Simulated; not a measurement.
A crystal relaxed with r2SCAN in a plane-wave code has space group R3m:H (No. 160) and a = 3.598 Å, c = 35.252 Å.

| atom | site | x | y | z |
| --- | --- | --- | --- | --- |
| Xx | 3a | 0.0000 | 0.0000 | 0.0017 |
| Sb | 3a | 0.0000 | 0.0000 | 0.2530 |
| Sb | 3a | 0.3333 | 0.6667 | 0.1664 |
| Sb | 3a | 0.6667 | 0.3333 | 0.0798 |
| B | 3a | 0.0000 | 0.0000 | 0.3179 |
| B | 3a | 0.3333 | 0.6667 | 0.2305 |
| B | 3a | 0.6667 | 0.3333 | 0.1439 |
| B | 3a | 0.0000 | 0.0000 | 0.0568 |

The r2SCAN gap is indirect, 0.65 eV (Γ to k = (0.289, 0.289, -0.146)), below the direct gap of 0.89 eV at Γ. With HSE06 the valence top lies at Γ and the conduction bottom at k = (0.289, 0.289, -0.146), 1.08 eV higher; the smallest vertical gap, at Γ, is 1.42 eV. PBE0 gives an indirect gap of 1.73 eV, from Γ to k = (0.289, 0.289, -0.146); the least direct gap is 2.08 eV at Γ. Meshes: r2SCAN 8×8×8, HSE06 6×6×6, PBE0 6×6×6.

Q: Which element is Xx?
A. As
B. N
C. Bi
D. P

A: D. Xx is P: B4Sb3P as one 8-atom ordering (R3m) on the zincblende lattice. Around P lie 4 B at 1.94–2.16 Å; around Sb lie 4 B at 2.22–2.29 Å; around Sb lie 4 B at 2.22–2.26 Å; around Sb lie 4 B at 2.23–2.26 Å; around B lie 3 P at 2.16 Å and 1 Sb at 2.29 Å; around B lie 4 Sb at 2.22–2.26 Å; around B lie 1 P at 1.94 Å and 3 Sb at 2.23 Å.

No spin polarisation. The prototype was imposed, so other structures may be more stable.

Spin-orbit coupling is left out, which matters wherever the heavy atoms make up the band edges.

Where an edge lies off the special points, it is a point of the mesh or the k point where a search put PBE's edge or least direct gap, reused for the other functionals, whose own edges may lie a little apart.

Coordinates of k points refer to the reciprocal vectors of the primitive cell of the runs.

Wall times with 8 atoms in the input: PBE band structure, 19 s; r2SCAN single point, 21 s; PBE relaxation, 58 s; r2SCAN relaxation, 77 s; HSE06 single point, 9.5 min; PBE0 single point, 10 min. They ran on 4 threads of Arm Neoverse V1. Launch command: `dft run input.yaml --threads 4 --pin off --max-ram 6451MiB --backend cpu --events-out ev --progress --plain --runs-dir out`. This isn't a like-for-like benchmark. The hosts were shared, so the times are rough. The program was a development build.
